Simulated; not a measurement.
# Structures of Be₂Tl: which is lowest?

Plane-wave DFT with scalar-relativistic PAW potentials, cutoff 420 eV, Γ-centred meshes chosen by cell and gap, Gaussian smearing with energies taken to zero width. Every cell was relaxed (cell and atoms) in a run of its own, within the symmetry of its start. Functional: PBE.

Relaxed structures (starts from databases or built by putting these elements on another compound's sites):
A. I4/mcm, 6 atoms in the computed cell, a = 4.324 Å, c = 10.169 Å; sites (symmetry × multiplicity) Be m.2m × 8, Tl 422 × 4; start: built
B. P4/mmm, 3 atoms in the computed cell, a = 3.076 Å, c = 5.020 Å; sites (symmetry × multiplicity) Be mmm. × 2, Tl 4/mmm × 1; start: built
C. I4/mmm, 3 atoms in the computed cell, a = 4.175 Å, c = 5.556 Å; sites (symmetry × multiplicity) Be -4m2 × 4, Tl 4/mmm × 2; start: built

**Question.** Rank them by energy. Could pressure change the order?

**Answer.**
| structure | group | E − E(lowest) (meV/atom) | V (Å³/atom) | gap on mesh (eV) |
| --- | --- | --- | --- | --- |
| A | I4/mcm | 0.0 | 15.85 | 0.00 |
| B | P4/mmm | 172 | 15.83 | 0.00 |
| C | I4/mmm | 275 | 16.14 | 0.00 |

A is lowest, 172 meV/atom under B. The two lowest differ in volume by under 3 %, too little for a first-order estimate of what pressure does to that pair (other pairs aren't weighed here); with rigid cells even 3 % in favour of the higher one would need about 58 GPa. Other structures may lie lower than all of these, and vibrations aren't counted.

Spin-orbit coupling is left out, which matters for the bands of heavy elements. For Tl, Pb and Bi spin-orbit coupling shifts energies too.

Cost: 3 timed runs behind this (PBE cell relaxation; inputs of 3 to 6 atoms) needed 44 to 93 s of wall time each, on one thread of Arm Neoverse V2. Launch command: `dft run input.yaml --threads 1 --pin off --max-ram 2560MiB --backend cpu --events-out ev --progress --plain --runs-dir out`. The hosts were shared, and the program was a development build.
